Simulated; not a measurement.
Theory: DFT PBE, scalar-relativistic, plane waves, PAW. All cells share a 420 eV cutoff and Γ-centred k meshes spaced about 0.3 Å⁻¹ or finer (0.25 for metals, 2π included). No spin polarisation in the final relaxations.

Temperature and zero-point effects are left out. All come from trial cells, and lower structures may exist.

Question: Which of these relaxed structures of Zr₇B is the lowest in energy?
1.

```
Zr B
1.0
     3.33051    0.00000    0.00000
    -1.66526    2.88431    0.00000
     0.00000    0.00000   18.08280
Zr B
7 1
Direct
  0.33333 0.66667 0.92242
  0.33333 0.66667 0.07758
  0.00000 0.00000 0.22240
  0.33333 0.66667 0.35928
  0.33333 0.66667 0.64072
  0.00000 0.00000 0.50000
  0.00000 0.00000 0.77760
  0.00000 0.00000 0.00000
```

2.

```
Zr B
1.0
     3.30602    0.00000    0.00000
    -1.65301    2.86309    0.00000
     0.00000    0.00000   18.32633
Zr B
7 1
Direct
  0.66667 0.33333 0.92581
  0.33333 0.66667 0.07419
  0.66667 0.33333 0.22389
  0.33333 0.66667 0.36039
  0.33333 0.66667 0.77611
  0.66667 0.33333 0.63961
  0.00000 0.00000 0.50000
  0.00000 0.00000 0.00000
```

3.

```
Zr B
1.0
     4.44151    2.56430    2.61332
    -4.44151    2.56430    2.61332
     0.00000   -5.12861    2.61332
Zr B
7 1
Direct
  0.21550 0.59473 0.21550
  0.21550 0.21550 0.59473
  0.59473 0.21550 0.21550
  0.78450 0.40527 0.78450
  0.40527 0.78450 0.78450
  0.78450 0.78450 0.40527
  0.00000 0.00000 0.00000
  0.50000 0.50000 0.50000
```

4.

```
Zr B
1.0
     4.32878    2.49922    2.68415
    -4.32878    2.49922    2.68415
     0.00000   -4.99844    2.68415
Zr B
7 1
Direct
  0.77833 0.64332 0.07668
  0.07668 0.77833 0.64332
  0.35668 0.92332 0.22167
  0.92332 0.22167 0.35668
  0.22167 0.35668 0.92332
  0.64332 0.07668 0.77833
  0.50000 0.50000 0.50000
  0.00000 0.00000 0.00000
```

Answer: 2. It has space group P-3m1 (No. 164); the next, 4, with space group R-3 (No. 148), lies 29 meV/atom higher. Counting Zr atoms around B (those within 1.25 times the shortest such distance or 1.15 times the sum of covalent radii), the lowest and the next both have B 6.

The k mesh leaves some 4 meV/atom of noise in the energy of each metallic cell. With atoms moved at random, P-3m1 came back. Without a clear test, and held by symmetry: R-3, P-6m2 and R-3m. Some structure types and database cells were kept out of the candidates from the start, so a known form may be missing.

Time and hardware: 8 of the runs behind this (PBE cell relaxation; inputs of 8 atoms) took 22 s to 3.1 min of wall time each (median 84 s), on one thread of Intel Xeon at 2.7 GHz. Launch command: `dft run input.yaml --threads 1 --pin off --max-ram 2560MiB --backend cpu --events-out ev --progress --plain --runs-dir out`. The hosts were shared with other jobs. The program was a development build.
